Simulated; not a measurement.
# BAs: energy and pressure over a range of volumes

An exercise on one series of results from a longer session: the logs are not shown, and one member is left open.

Computed with an electronic-structure code (DFT PBE, scalar-relativistic, unless a step's input says otherwise).

1 further run of the same task is left out (set aside as unsound or not needed).

### Starting point

Symmetry: F-43m, No. 216, cubic system. Conventional cell: a = 4.809 Å, b = 4.809 Å, c = 4.809 Å, α = 90.00°, β = 90.00°, γ = 90.00°. B (site symmetry -43m) is surrounded by 4 As at 2.08 Å. As (site symmetry -43m) has 4 B at 2.08 Å as nearest neighbours.

Coordinates:

```cif
data_structure
_symmetry_space_group_name_H-M 'P 1'
_symmetry_Int_Tables_number 1
_cell_length_a 3.4007
_cell_length_b 3.4007
_cell_length_c 3.4007
_cell_angle_alpha 60.000
_cell_angle_beta 60.000
_cell_angle_gamma 60.000
_cell_volume 27.81
loop_
_atom_site_label
_atom_site_type_symbol
_atom_site_fract_x
_atom_site_fract_y
_atom_site_fract_z
_atom_site_occupancy
B1 B 0.00000 0.00000 0.00000 1
As1 As 0.25000 0.25000 0.25000 1
```

The cell was relaxed by PAW from a hypothetical start (zincblende type); it needn't be the stable phase of this composition.

Atoms are numbered in the order of the input: B1, As2.

The first run:

input.yaml reads:

```yaml
crystal:
  lattice:
    - [0.0, 2.3559877699, 2.3559877699]
    - [2.3559877699, 0.0, 2.3559877699]
    - [2.3559877699, 2.3559877699, 0.0]
  atoms:
    - { symbol: B, position: [0.0, 0.0, 0.0] }
    - { symbol: As, position: [0.25, 0.25, 0.25] }
kpoints:
  mp_grid: { grid: [15, 15, 15] }
scf:
  occupations: { method: fermi_dirac, width: 0.08 }
hamiltonian:
  xc: pbe
  pseudopotentials: { kind: all_electron, lapw: { basis_error: 0.00025 } }
output:
  forces: true
  stress: true
  eigenvalues: true
```

Among the steps run: Volume × 0.9405, LAPW; Volume × 0.9405, PAW; Volume × 0.9405, crystal datasets; Volume × 0.98, LAPW; Volume × 0.98, PAW; Volume × 1.02, LAPW; Volume × 1.02, PAW; Volume × 1.06, LAPW; Volume × 1.06, PAW; Volume × 1.06, crystal datasets.

One of the session's tables, all rows but one given; the rest of the session is left out.

It belongs to the step «The equation of state». 

| method | volume (Å³/atom) | gap on the k mesh (eV) |
| --- | --- | --- |
| LAPW | 13.077 | 1.14 |
| LAPW | 13.627 | 1.19 |
| LAPW | 13.905 | ? |
| LAPW | 14.183 | 1.23 |
| LAPW | 14.739 | 1.26 |
| PAW | 13.077 | 1.14 |
| PAW | 13.627 | 1.18 |
| PAW | 13.905 | 1.20 |
| PAW | 14.183 | 1.22 |
| PAW | 14.739 | 1.26 |
| crystal datasets | 13.077 | 1.14 |
| crystal datasets | 13.905 | – |
| crystal datasets | 14.739 | 1.26 |

Estimate the missing values for LAPW, 13.905.

As computed: gap on the k mesh (eV): 1.21.

To keep in mind: Warnings in the runs' records: crystal datasets made, band levels unverified.

Time and hardware: 13 timed runs behind this (inputs of 2 atoms) took 5 to 51 s of wall time each (median 14 s), on one thread (processor not recorded). The program was a development build.
